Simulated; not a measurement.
This input for GdN in the PbO-type structure was spoiled on purpose:

```yaml
crystal:
  lattice:
    - [4.2935180624, 0.0, 0.0]
    - [0.0, 4.2935180624, 0.0]
    - [0.0, 0.0, 3.5672872151]
  atoms:
    - { symbol: Gd, position: [0.5, 0.0, 0.2486793575], spin: 7.0 }
    - { symbol: Gd, position: [0.0, 0.5, 0.7513208202], spin: -7.0 }
    - { symbol: "N", position: [0.0, 0.0, -8.88e-08] }
    - { symbol: "N", position: [0.5, 0.5, -8.88e-08] }
basis:
  ecutwfc: 420
  ecutrho_ratio: 4
kpoints:
  mp_grid: { grid: [8, 8, 10] }
hamiltonian:
  xc: pbe
scf:
  occupations: { method: gaussian, width: 0.05 }
  max_iter: 3
output:
  forces: true
  stress: true
magnetization:
  spin_polarized: true
```

Launched as:
```sh
dft run input.yaml --threads 2 --pin off --max-ram 2662MiB --backend cpu --events-out ev --progress --plain --runs-dir out
```

Problem. What is wrong with it?

Solution. Too few SCF iterations. Against the sound input: scf.max_iter: 3.

What the program printed:

```
SCF iter   1: F=—  HF=-19437.205995 eV  |F-HF|=—  |Δ(HF+E_count)|=         —  Δρ=3.60e-2 (↑3.60e-2 ↓3.60e-2)  dr2=2.21e0  dr2_m=3.86e-1  M=0.000 μB ∫|m|=13.803 μB
Mixer restart at iter 1: flushing history
SCF iter   2: F=—  HF=-19437.119315 eV  |F-HF|=—  |Δ(HF+E_count)|=   8.67e-2  Δρ=2.63e-2 (↑2.63e-2 ↓2.63e-2)  dr2=9.26e-1  dr2_m=2.08e-1  M=0.000 μB ∫|m|=13.827 μB
SCF iter   3: F=—  HF=-19437.220792 eV  |F-HF|=—  |Δ(HF+E_count)|=   1.01e-1  Δρ=9.42e-3 (↑9.42e-3 ↓9.42e-3)  dr2=2.57e-1  dr2_m=1.21e-2  M=0.000 μB ∫|m|=13.904 μB
```

```
Error: did not converge after 3 iterations: dr2 = 2.57e-1 (threshold 1.00e-7), under the density mixer `msr1`, which `scf.mixing.algorithm: auto` chose by the deck's other keys (type `scf.mixing.algorithm: msr1` to keep it); raise `scf.max_iter`, which need not help a stalled SCF, or adjust the mixing (`scf.mixing`) or, under a smearing, its width (`scf.occupations.width`, in either direction: another width is another result); this SCF holds its density and magnetisation to the symmetry operations that it keeps, and cannot end on a state that breaks one of them: if the state sought breaks one, re-run with `crystal.symmetry.detect: false`, without `crystal.symmetry.time_reversal: true`, on a non-collinear deck whose state breaks time reversal, with `crystal.symmetry.time_reversal: false` beside it (there exact exchange or a DFT+U term alone can polarise the run; a magnetic state wants starting …
```

The run ended without convergence. Run time: 11 s on 2 threads of Arm Neoverse V2, on a shared host, peak memory 0.53 GiB. The run before the change (PBE, 420 eV, 8×8×10 mesh) gave:

```tsv
run	P (GPa)	gap on the mesh (eV)	cell moment (μB)	largest force component (eV/Å)
sound	0.0	0.91	0.00	0.003
```

The two runs also differ in their start: the sound one had the moments 7.43, -7.43, 0.00, 0.00 μB typed, and went on from the state of an earlier run.

This is a trial structure; measured cells of the compound in the Crystallography Open Database are in space group Fm-3m (rock salt).

Of that run: Semilocal functionals without a U place occupied f levels too high and empty ones too low, so gaps that touch them come out too small. The run wasn't fully tested for a lower electronic state.
